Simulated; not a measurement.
All numbers below come from DFT PBE, scalar-relativistic, plane waves, PAW, and for the lanthanide a 4f-in-core norm-conserving potential. All cells share a 630 eV cutoff and Γ-centred k meshes spaced about 0.3 Å⁻¹ or finer (0.25 for metals, 2π included). No spin polarisation.

All energies are static (0 K, no zero-point motion).

Two relaxed structures of DySb2S3:

A. Space group Cmmm (No. 65), orthorhombic, a = 6.930 Å, b = 8.663 Å, c = 5.557 Å. Dy is surrounded by 6 S at 2.77–2.78 Å and 8 Sb at 3.93 Å; around Sb lie 4 S at 2.77–2.78 Å; S on a site of symmetry mmm is surrounded by 4 Sb at 2.77 Å and 2 Dy at 2.78 Å; around S on a site of symmetry 2/m lie 2 Dy at 2.77 Å and 2 Sb at 2.78 Å.

B. Space group P-3m1 (No. 164), trigonal, a = 3.750 Å, c = 11.926 Å. Dy is surrounded by 6 S at 2.70 Å; around Sb lie 3 S at 2.88 Å, 3 S at 3.27 Å and 6 Sb at 3.75 Å; S on a site of symmetry 3m is surrounded by 3 Dy at 2.70 Å and 3 Sb at 3.27 Å; S on a site of symmetry -3m is surrounded by 6 Sb at 2.88 Å.

Question: Which form is favoured at zero pressure, and by what margin per atom?

Answer: They are level within the accuracy (3 meV/atom apart, with B the lower in these runs). A has space group Cmmm (No. 65), 27.8 Å³/atom and no gap on its mesh; B has space group P-3m1 (No. 164), 24.2 Å³/atom and no gap. Counting S or Sb atoms around Dy (for each partner element, those within 1.25 times its shortest distance or 1.15 times the sum of covalent radii, where it is the nearest in units of that sum or under 1.3; a plus sign parts groups by distance over the sum of covalent radii), A has Dy 6+8 and B has Dy 6. Both come from trial cells of a structure search, whose lowest cell (Cmmm, 22.9 Å³/atom) lies 29 meV/atom below the lower of the two.

The k mesh leaves some 4 meV/atom of noise in the energy of each metallic cell. No dispersion correction is applied, so the spacing and binding between layers, chains or molecules are poorly described (P-3m1), and this can change margins and order among such cells. Spin–orbit coupling, which can matter for Sb, is left out. In Cmmm, P-3m1 an odd number of valence electrons (the lanthanide is held trivalent, its 4f shell in the core) allows no gap without spin; another valence of the lanthanide, a larger cell or a magnetic state could open one. Cells relaxed within their symmetry can be saddle points. Some types were kept out of the candidates beforehand, so the set may lack a known form.

The lanthanide is trivalent by construction, without f bands, f moments or other valences.

Cost: 3 of the runs behind this (PBE cell relaxation; inputs of 6 atoms) needed 2.6 to 9.1 min of wall time each, on one thread of Arm Neoverse V2. Launch command: `dft run input.yaml --threads 1 --pin off --max-ram 2816MiB --backend cpu --events-out ev --progress --plain --runs-dir out`. The hosts were shared with other jobs. The program was a development build.
